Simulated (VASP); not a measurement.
A run of VASP 6.6.1 is set up as follows.

Contents of INCAR:

```
SYSTEM = Te2Pt
  ALGO = Fast
  EDIFF = 1E-4
  EDIFFG = -0.08
  ENCUT = 520
  GGA = PE
  IBRION = 2
  ISIF = 3
  ISMEAR = 0
  LASPH = .True.
  LCHARG = .False.
  LREAL = .False.
  LWAVE = .False.
  NELM = 60
  NSW = 24
  PREC = Normal
  SIGMA = 0.15
```

File KPOINTS:

```
k-points
0
Gamma
  5 5 5
  0 0 0
```

POSCAR

```
Te2Pt
1.0
    0.0000000000      3.5594825900      3.5594825900
    3.5594825900      0.0000000000      3.5594825900
    3.5594825900      3.5594825900      0.0000000000
Te Pt
2 1
Direct
    0.0000000000      0.0000000000      0.0000000000
    0.7500000000      0.7500000000      0.7500000000
    0.2500000000      0.2500000000      0.2500000000
```

Potentials or basis: VASP PAW PBE potentials, release 64 (Te, Pt).

Run with:

```console
$ cat potpaw_PBE.64/Te/POTCAR potpaw_PBE.64/Pt/POTCAR > POTCAR
$ mpirun -np 1 vasp_std > vasp.out
```

(1) What does it give for the relaxed cell?

(2) Predict the space group after relaxing (to 0.05 Å).

Answers

(1) a = 4.882 Å, b = 4.882 Å, c = 4.882 Å, α = 60.00°, β = 60.00°, γ = 60.00°.

(2) F-43m (No. 216).

The PBE cell relaxation behind this (3 atoms in its input) took 12 s on one MPI rank of AMD EPYC 9R45 (Zen 5). The host was shared, so the time is rough.
